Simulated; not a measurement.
Crystal: LiCuO2.

```
Li Cu O
1.0
     1.41633    0.81772    5.14180
    -1.41633    0.81772    5.14180
     0.00000   -1.63543    5.14180
Li Cu O
1 1 2
Direct
  0.50000 0.50000 0.50000
  0.00000 0.00000 0.00000
  0.26670 0.26670 0.26670
  0.73330 0.73330 0.73330
```

The cell comes from a database or a generator and needn't be the stable form of this composition.

Alike in all runs: program unnamed; functional PBEsol; potentials or basis built-in PAW; cutoff 420 eV (not typed: the program's choice for these potentials); k mesh 8 × 8 × 8; occupations gaussian, width 0.05 eV; hubbard terms Cu d U = 5 eV.

The same cell was started in several ways:

| start | free energy over the lowest (meV/atom) | net moment (μB) | site or absolute moments (μB) | gap |
| --- | --- | --- | --- | --- |
| collinear spin, ferromagnetic start of up to 0.6 μB | 0.0 | 2.00 | Li +0.02; Cu +0.92; O +0.47 | 0.23 eV |
| collinear spin, program default start; fixed moment 0 | 71.8 | 0.00 | absolute 0.87 | - |
| collinear spin, random start of up to 0.57 μB | 0.0 | 2.00 | Li +0.02; Cu +0.92; O +0.47 | 0.23 eV |

Runs with fixed or held moments lie higher by the price of the constraint. A still lower state may exist.

Caveats: the magnetic or orbital state may not be the lowest; the cell is far from rest, so the order of the states can change on relaxing; forces of over 1 eV/Å show positions far from the minimum, so gaps and moduli don't describe the material at rest; a cell with one magnetic atom can't hold antiferromagnetic order, which such compounds often take (some runs); the total moment is fixed, so each spin has its own Fermi level (some runs).

Run times: 3 timed runs behind this (PBEsol+U single point; inputs of 4 atoms) took 13 s to 3.2 min of wall time each, on 2 threads of Intel Xeon at 2.7 GHz. Launch command: `dft run input.yaml --threads 2 --pin off --max-ram 5632MiB --backend cpu --events-out ev --progress --plain --runs-dir out`. The hosts were shared with other jobs. The program was a development build.
